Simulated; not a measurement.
Method: DFT PBE, scalar-relativistic, plane waves, PAW. All cells share a 420 eV cutoff and Γ-centred k meshes spaced at most about 0.3 Å⁻¹ (2π included). No spin polarisation in the final relaxations.

These are static total energies at zero pressure.

Two relaxed structures of ScAl2N3:

A.

```
Sc Al N
1.0
     3.21569    0.00000    0.00000
    -1.60785    2.78487    0.00000
     0.00000    0.00000    8.00225
Sc Al N
1 2 3
Cartesian
  0.0000 0.0000 7.9993
  0.0000 1.8566 5.2700
  1.6078 0.9283 2.7549
  0.0000 1.8566 7.1732
  1.6078 0.9283 4.6675
  0.0000 0.0000 2.1434
```

B.

```
Sc Al N
1.0
    -1.51537    1.51537    6.28068
     1.51537   -1.51537    6.28068
     1.51537    1.51537   -6.28068
Sc Al N
1 2 3
Direct
  0.50000 0.50000 0.00000
  0.82985 0.82985 0.00000
  0.17015 0.17015 0.00000
  0.00000 0.00000 0.00000
  0.67357 0.67357 0.00000
  0.32643 0.32643 0.00000
```

Problem. Which form is favoured at zero pressure, and by what margin per atom?

Solution. A is lower, by 33 meV/atom. A has Sc and Al ordered on zinc blende sites, space group P3m1 (No. 156), 11.9 Å³/atom and a gap of 2.94 eV on its mesh; B has Sc and Al ordered on rock salt sites, space group I4/mmm (No. 139), 9.6 Å³/atom and a gap of 0.73 eV. Counting N atoms around Al and Sc (those within 1.25 times the shortest such distance or 1.15 times the sum of covalent radii), A has Sc 4, Al 4 and B has Sc 6, Al 6. The lower one is the more open, so pressure narrows the difference. In A, around Sc lie 4 N at 2.03–2.15 Å; Al on its first site is surrounded by 4 N at 1.90–1.95 Å; N on its first site has 1 Al at 1.90 Å and 3 Sc at 2.03 Å; 3 more sites not described. In B, Sc is surrounded by 6 N at 2.14–2.18 Å, 8 Al at 3.03 Å and 4 Sc at 3.03 Å; Al is surrounded by 1 N at 1.96 Å, 5 N at 2.14 Å, 8 Al at 2.94–3.03 Å and 4 Sc at 3.03 Å; around N on a site of symmetry 4/mmm lie 2 Al at 2.14 Å and 4 Sc at 2.14 Å; 1 more site not described. Both come from invented guesses. A third cell relaxed alike, in P31m, lies 55 meV/atom below the lower of the two.

Kohn–Sham gaps at this level usually fall short of measured ones. Cells relaxed within their symmetry can be saddle points.

The preference for A is modest, as expected for a compound whose parent nitrides pull in opposite directions: AlN favours tetrahedral coordination, ScN octahedral. With Al in the majority, the fourfold network probably wins because small Al³⁺ forms short, strongly covalent sp³-type bonds with N. In B, Al has only one short contact, at 1.96 Å, while the other five, at 2.14 Å, are long for Al–N. This suggests that a rock salt framework stretched by the larger Sc³⁺ leaves Al underbonded, offsetting part of the gain from higher coordination.

The smaller gap of B fits the same picture. The valence band edge should be mainly N 2p and the conduction band edge largely empty Sc 3d, which octahedral coordination and closer packing probably lower and broaden.

The ranking holds only between these two ordered forms: the P31m cell lies further below A than A lies below B, so A is not the ground state. Whether any of the three is stable against separation into AlN and ScN remains untested.

Time and hardware: 3 of the runs behind this (PBE cell relaxation; inputs of 6 to 12 atoms) needed 84 s to 2.7 min of wall time each, on one thread of Intel Xeon at 2.5 GHz (Skylake/Cascade Lake). Launch command: `dft run input.yaml --threads 1 --pin off --max-ram 2560MiB --backend cpu --events-out ev --progress --plain --runs-dir out`. The hosts were shared with other jobs. The program was a development build.
